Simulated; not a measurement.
Input

```yaml
crystal:
  lattice:
    - [2.4495216062, 1.4142319587, 4.1710813802]
    - [-2.4495216062, 1.4142319587, 4.1710813802]
    - [0.0, -2.8284639174, 4.1710813802]
  atoms:
    - { symbol: B, position: [0.0098385655, 0.6544402897, 0.0098385655] }
    - { symbol: B, position: [0.0098385655, 0.0098385655, 0.6544402897] }
    - { symbol: B, position: [0.6544402897, 0.0098385655, 0.0098385655] }
    - { symbol: B, position: [0.9901614345, 0.3455597103, 0.9901614345] }
    - { symbol: B, position: [0.3455597103, 0.9901614345, 0.9901614345] }
    - { symbol: B, position: [0.9901614345, 0.9901614345, 0.3455597103] }
    - { symbol: B, position: [0.2204860274, 0.6317957861, 0.2204860274] }
    - { symbol: B, position: [0.2204860274, 0.2204860274, 0.6317957861] }
    - { symbol: B, position: [0.6317957861, 0.2204860274, 0.2204860274] }
    - { symbol: B, position: [0.7795139726, 0.3682042139, 0.7795139726] }
    - { symbol: B, position: [0.3682042139, 0.7795139726, 0.7795139726] }
    - { symbol: B, position: [0.7795139726, 0.7795139726, 0.3682042139] }
hamiltonian:
  xc: r2scan
  pseudopotentials:
    kind: paw_fr
    paw:
      B: "pseudopotentials/B.paw"
basis:
  ecutwfc: 500
  fft_grid_basis: typed
kpoints:
  mp_grid: { grid: [6, 6, 6], shift: [0, 0, 0] }
magnetization:
  noncollinear: true
  spin_orbit: true
scf:
  occupations: { method: fermi_dirac, width: 0.05 }
```

and its output:

```
Engine: dft, x86_64-unknown-linux-gnu
Pseudopotentials: kind: paw_fr
Pseudopotential: B, paw_fr, valence charge 3, recommended cutoff 500 eV (meta_gga) 
Functional definition: r2SCAN
  parameter k0 = 0.174
  parameter k1 = 0.065
  parameter a1 = 4.9479
  exchange = r2scan_x(k0 = k0, k1 = k1, a1 = a1)
  correlation = r2scan_c
non-collinear run that drives no moment, with spin-orbit: no starting moment large enough to seed its density (crystal.atoms[].spin), no starting occupations that ask for one, no magnetisation constraint and no magnetic field, so the semilocal B_xc is pinned to zero
Crystal: 12 atoms, lattice volume = 86.697 Å³
Basis set: ecut = 500 eV, 2193 PW (Γ), exchange–correlation on 160×160×160 points (64 copies of the dense FFT grid, shifted against one another)
Bands: 60, of which v1, the nominal top of the filled ones, is band 36 counted from 1 (35 counted from 0)
Symmetry: 12 space group operations + 12 with time reversal
Magnetic group: BNS 166.98 (UNI 1328), of the structure as read, at distance tolerance 4.4e-5 Å
k-points: 32 of 216
Projection manifold: j_resolved (fully-relativistic pseudo-atomic orbitals)
Non-local potential: B, projectors of the file, l = 0: 2, l = 1: 4, l = 2: 2
PAW form: soft (Blöchl's): semilocal exchange-correlation on the pseudo side does not see the compensation charge
PAW frozen core: B, regenerated for the run's functional (the file was generated under x = pbe(κ = 0.804, μ = 0.2195149727645171), c = pbe(β = 0.06672455060314922))
PAW one-centre angular grid: B, 302 points (default); XC on 160 Gauss nodes
Initial density: superposition of atomic densities (chi_scale 0.1, normalization cell)
Initial wavefunctions: pseudopotential atomic-orbital guess
Functional: x = r2scan, c = r2scan; τ floored in thin density (d = 2e-4 eV/Å³)
SCF iter   1: F=—  HF=-1881.488862 eV  |F-HF|=—  |Δ(HF+E_count)|=         —  Δρ=9.28e-2  dr2=1.10e1  dr2_τ=4.98e-1  dr2_m=0.00e0 (ungated)  ethr=3.10e-3  |M|=0.00e0 ∫|m|=0.00e0 μB  |m|>n=0.0e0 m-floor=0.0e0 τ_xc=0.0e0  β_m=0.30  ⟨swp⟩=6.0  Hψ=5266  notcnv=0  defer=362
SCF iter   2: F=—  HF=-1878.991055 eV  |F-HF|=—  |Δ(HF+E_count)|=    2.50e0  Δρ=5.45e-2  dr2=2.57e0  dr2_τ=9.37e-3  dr2_m=0.00e0 (ungated)  ethr=3.10e-3  |M|=0.00e0 ∫|m|=0.00e0 μB  |m|>n=0.0e0 m-floor=0.0e0 τ_xc=0.0e0  β_m=0.43  ⟨swp⟩=3.0  Hψ=1822  notcnv=0  defer=556
SCF iter   3: F=—  HF=-1878.582158 eV  |F-HF|=—  |Δ(HF+E_count)|=   4.09e-1  Δρ=1.83e-2  dr2=2.16e-1  dr2_τ=3.25e-3  dr2_m=0.00e0 (ungated)  ethr=3.10e-3  |M|=0.00e0 ∫|m|=0.00e0 μB  |m|>n=0.0e0 m-floor=0.0e0 τ_xc=0.0e0  β_m=0.53  ⟨swp⟩=2.4  Hψ=1400  notcnv=0  defer=548
SCF iter   4: F=—  HF=-1878.570355 eV  |F-HF|=—  |Δ(HF+E_count)|=   1.18e-2  Δρ=3.31e-3  dr2=1.07e-2  dr2_τ=2.39e-4  dr2_m=0.00e0 (ungated)  ethr=5.99e-4  |M|=0.00e0 ∫|m|=0.00e0 μB  |m|>n=0.0e0 m-floor=0.0e0 τ_xc=0.0e0  β_m=0.50  ⟨swp⟩=2.8  Hψ=1568  notcnv=0  defer=548
SCF iter   5: F=—  HF=-1878.569413 eV  |F-HF|=—  |Δ(HF+E_count)|=   9.42e-4  Δρ=1.04e-3  dr2=5.35e-4  dr2_τ=6.58e-6  dr2_m=0.00e0 (ungated)  ethr=2.96e-5  |M|=0.00e0 ∫|m|=0.00e0 μB  |m|>n=0.0e0 m-floor=0.0e0 τ_xc=0.0e0  β_m=0.64  ⟨swp⟩=2.1  Hψ=1206  notcnv=0  defer=548
SCF iter   6: F=—  HF=-1878.569529 eV  |F-HF|=—  |Δ(HF+E_count)|=   1.16e-4  Δρ=1.68e-4  dr2=1.58e-5  dr2_τ=4.74e-7  dr2_m=0.00e0 (ungated)  ethr=1.49e-6  |M|=0.00e0 ∫|m|=0.00e0 μB  |m|>n=0.0e0 m-floor=0.0e0 τ_xc=0.0e0  β_m=0.67  ⟨swp⟩=2.7  Hψ=1315  notcnv=0  defer=548
SCF iter   7: F=—  HF=-1878.569540 eV  |F-HF|=—  |Δ(HF+E_count)|=   1.11e-5  Δρ=2.40e-5  dr2=1.70e-7  dr2_τ=2.09e-9  dr2_m=0.00e0 (ungated)  ethr=4.38e-8  |M|=0.00e0 ∫|m|=0.00e0 μB  |m|>n=0.0e0 m-floor=0.0e0 τ_xc=0.0e0  β_m=0.81  ⟨swp⟩=2.2  Hψ=1274  notcnv=0  defer=548
SCF iter   8: F=-1878.569541 eV  HF=-1878.569541 eV  |F-HF|=2.10e-9  |Δ(HF+E_count)|=   3.62e-7  Δρ=2.76e-6  dr2=7.94e-9  dr2_τ=4.22e-11  dr2_m=0.00e0 (ungated)  ethr=2.78e-10  |M|=0.00e0 ∫|m|=0.00e0 μB  |m|>n=0.0e0 m-floor=0.0e0 τ_xc=0.0e0  ⟨swp⟩=2.9  Hψ=1980  notcnv=0
SCF 1 converged in 8 iterations: F = -1878.569541 eV  dr2 = 7.94e-9
SCF converged after 8 iterations
Magnetization: |M| = 0.0000 μB,  M = (+0.0000, +0.0000, +0.0000) μB
Absolute magnetization: 0.0000 μB (∫|m|)
  site 0: m = (+0.0000, +0.0000, +0.0000) μB, |m| = 0.0000 μB  (R = 0.69 Å)
  site 1: m = (+0.0000, +0.0000, +0.0000) μB, |m| = 0.0000 μB  (R = 0.69 Å)
  site 2: m = (+0.0000, +0.0000, +0.0000) μB, |m| = 0.0000 μB  (R = 0.69 Å)
  site 3: m = (+0.0000, +0.0000, +0.0000) μB, |m| = 0.0000 μB  (R = 0.69 Å)
  site 4: m = (+0.0000, +0.0000, +0.0000) μB, |m| = 0.0000 μB  (R = 0.69 Å)
  site 5: m = (+0.0000, +0.0000, +0.0000) μB, |m| = 0.0000 μB  (R = 0.69 Å)
  site 6: m = (+0.0000, +0.0000, +0.0000) μB, |m| = 0.0000 μB  (R = 0.73 Å)
  site 7: m = (+0.0000, +0.0000, +0.0000) μB, |m| = 0.0000 μB  (R = 0.73 Å)
  site 8: m = (+0.0000, +0.0000, +0.0000) μB, |m| = 0.0000 μB  (R = 0.73 Å)
  site 9: m = (+0.0000, +0.0000, +0.0000) μB, |m| = 0.0000 μB  (R = 0.73 Å)
  site 10: m = (+0.0000, +0.0000, +0.0000) μB, |m| = 0.0000 μB  (R = 0.73 Å)
  site 11: m = (+0.0000, +0.0000, +0.0000) μB, |m| = 0.0000 μB  (R = 0.73 Å)
Free energy (F): -1878.569541 eV
Harris-Foulkes:  -1878.569541 eV  (|F-HF|=2.10e-9)
Internal energy: -1878.569541 eV  (E = F + TS)
E sigma→0 (E₀):  -1878.569541 eV
Fermi energy:    9.864133 eV
--- Per-component energies (eV) ---
  E_band       = 79.293699
  E_kinetic    = 596.937974
  E_local      = -366.787840  (includes V_loc(G=0)·N_el)
  E_nonlocal   = 133.130317
  E_hartree    = 112.516144
  E_xc         = -379.558369
  E_vxc        = -499.066095  (∫ρ·V_xc dr)
  E_paw        = -960.631779  (= ΣΔE_a)
  E_vpaw       = -33.566308  (= ΣTr[D̂ρ^β])
  E_aug_tail   = -0.000018  (compensation charges beyond the density's cutoff)
  E_vtau       = 23.612819  (kinetic-family band-sum trace: ∫τ·v_τ [+ j·A + Jᵃ·Aᵃ] dr)
  E_ewald      = -1013.954368
  E_core_change = -0.221603  (= ΣΔE_core)
  E_smearing   = -0.000000  (= −TS)
  E_closure    = -0.000000  (closes the sum)
  Σ components = -1878.569541   (vs F -1878.569541, Δ=0.00e0)
```

Cost: the run behind this (12 atoms in its input) took 6.1 s of wall time on 8 threads (processor not recorded). The program was a development build.
